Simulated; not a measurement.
All numbers below come from DFT PBE, scalar-relativistic, plane waves, PAW, and for the lanthanide a 4f-in-core norm-conserving potential. Settings: cutoff 690 eV, Γ-centred meshes spaced at most about 0.3 Å⁻¹, and about 0.25 Å⁻¹ or finer for metals (2π included), Gaussian smearing. No spin polarisation.

Each guess is relaxed in cell and atoms at zero pressure, on a coarse mesh first where it starts far from rest and then on a converged one. The steps can't lower the symmetry of the start, but it can rise. Energies are static (0 K, no zero-point motion).

Two unrelaxed guesses for TmZnS3:

A.

```yaml
crystal:
  lattice:
    - [4.74719, 0.00000, 0.00000]
    - [0.00000, 4.74719, 0.00000]
    - [0.00000, 0.00000, 4.76990]
  atoms:
    - { symbol: Tm, position: [0.50000, 0.50000, 0.50000] }
    - { symbol: Zn, position: [0.00000, 0.00000, 0.00000] }
    - { symbol: S, position: [0.50000, 0.50000, 0.00000] }
    - { symbol: S, position: [0.00000, 0.50000, 0.50000] }
    - { symbol: S, position: [0.50000, 0.00000, 0.50000] }
```

B.

```yaml
crystal:
  lattice:
    - [4.92825, 0.00000, 0.00000]
    - [0.00000, 4.92825, 0.00000]
    - [0.00000, 0.00000, 4.92825]
  atoms:
    - { symbol: Tm, position: [0.00000, 0.00000, 0.00000] }
    - { symbol: Zn, position: [0.50000, 0.50000, 0.50000] }
    - { symbol: S, position: [0.00000, 0.50000, 0.50000] }
    - { symbol: S, position: [0.50000, 0.50000, 0.00000] }
    - { symbol: S, position: [0.50000, 0.00000, 0.50000] }
```

Problem. Where do they end, and which end is lower?

Solution. B ends lower, by 281 meV/atom. A: P4/mmm at 21.5 Å³/atom → Pm-3m (cubic perovskite type) at 27.5 Å³/atom; B: Pm-3m at 23.9 Å³/atom → Pm-3m (cubic perovskite type) at 20.0 Å³/atom. Counting S atoms around Tm and Zn (those within 1.25 times the shortest such distance or 1.15 times the sum of covalent radii, 1.27 where that leaves under three; the shortest distance is added where it exceeds 1.18 times the sum of covalent radii), the end of A has Tm 6, Zn 12 from 3.6 Å and the end of B has Tm 12, Zn 6. End of A. Conventional cell: a = 5.159 Å. Around Tm lie 6 S at 2.58 Å; around Zn lie 12 S at 3.65 Å (long against the sum of covalent radii); S is surrounded by 2 Tm at 2.58 Å, 4 Zn at 3.65 Å and 8 S at 3.65 Å. End of B. Conventional cell: a = 4.638 Å. Tm is surrounded by 12 S at 3.28 Å; around Zn lie 6 S at 2.32 Å; around S lie 2 Zn at 2.32 Å, 4 Tm at 3.28 Å and 8 S at 3.28 Å.

Ends held by symmetry can be saddle points. Neither end is the lowest form computed: that has space group P4/mmm (No. 123) and lies 198 meV/atom below the better end. In Pm-3m at 20.0 Å³/atom, Pm-3m at 27.5 Å³/atom an odd number of valence electrons (the lanthanide is held trivalent, its 4f shell in the core) allows no gap without spin; another valence of the lanthanide, a larger cell or a magnetic state could open one. Some candidate types were left out of the draw beforehand, so a known form may be missing.

The lanthanide is trivalent by construction, without f bands, f moments or other valences.
